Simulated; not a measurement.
**Structure search: one TiTe candidate**

Theory: DFT PBE, scalar-relativistic, plane waves, PAW. Cutoff 420 eV, Gaussian smearing, Γ-centred meshes. Cell and atoms relax first on a coarse mesh and then on a finer one. In between, the cell is made exact in the group found at 0.06 Å. In metals the finer mesh still leaves noise of several meV/atom or more. The steps can't lower the symmetry of their start. No spin polarisation in the relaxation; trial moments died out in a coarse test.

The guess for TiTe is a distorted database cell: TiTe type (P6_3/mmc) distorted into a subgroup (C2, No. 5) (largest shift (Å) 0.18).

```cif
data_structure
_symmetry_space_group_name_H-M 'C2'
_symmetry_Int_Tables_number 5
_cell_length_a 3.7547
_cell_length_b 6.0822
_cell_length_c 7.4531
_cell_angle_alpha 90.000
_cell_angle_beta 91.208
_cell_angle_gamma 90.000
_cell_volume 170.17
loop_
_atom_site_label
_atom_site_type_symbol
_atom_site_symmetry_multiplicity
_atom_site_Wyckoff_symbol
_atom_site_fract_x
_atom_site_fract_y
_atom_site_fract_z
_atom_site_occupancy
Ti1 Ti 4 c 0.04107 0.00681 0.23791 1
Te1 Te 2 a 0.50000 0.14590 0.00000 1
Te2 Te 2 b 0.50000 0.84049 0.50000 1
```

The zero of energy is the elements' standard structures at the same level; no fitted shifts are applied.

Question: Where does the relaxation end?

Answer: The symmetry goes from C2 (No. 5) to P6_3/mmc (No. 194). The volume per atom stays near 21.4 Å³. The shortest distance goes from 2.64 Å (Ti–Te) to 2.80 Å (Ti–Te). The end is written in a standard setting, so origin, axes and order of atoms can differ from the start's. Conventional cell: a = 3.684 Å, c = 7.274 Å. Around Ti lie 6 Te at 2.80 Å; Te is surrounded by 6 Ti at 2.80 Å.

Space group P6_3/mmc (No. 194). a = 3.684 Å, b = 3.684 Å, c = 7.274 Å, α = 90.00°, β = 90.00°, γ = 120.00°
```
atom  site  symmetry       x       y       z
  Ti    2a      -3m.  0.0000  0.0000  0.5000
  Te    2d      -6m2  0.6667  0.3333  0.2500
```

Question: Give its energy and gap.

Answer: The energy over the elements is −0.61 eV/atom and the gap on the 12×12×6 mesh of the 4-atom cell is 0 eV (a metal).

It lies below the elements, which doesn't yet make it stable against other compounds or structures.

The last run used Gaussian smearing of 0.10 eV. Spin–orbit coupling, which can matter for Te, is left out. The reference form of Te is held partly by dispersion forces, which this level lacks. Symmetry constrained the relaxation, so the result can be a saddle point. In all, the 3 runs took 110 s on 1 thread of Intel(R) Xeon(R) Processor @ 2.70GHz, with other jobs on the host.
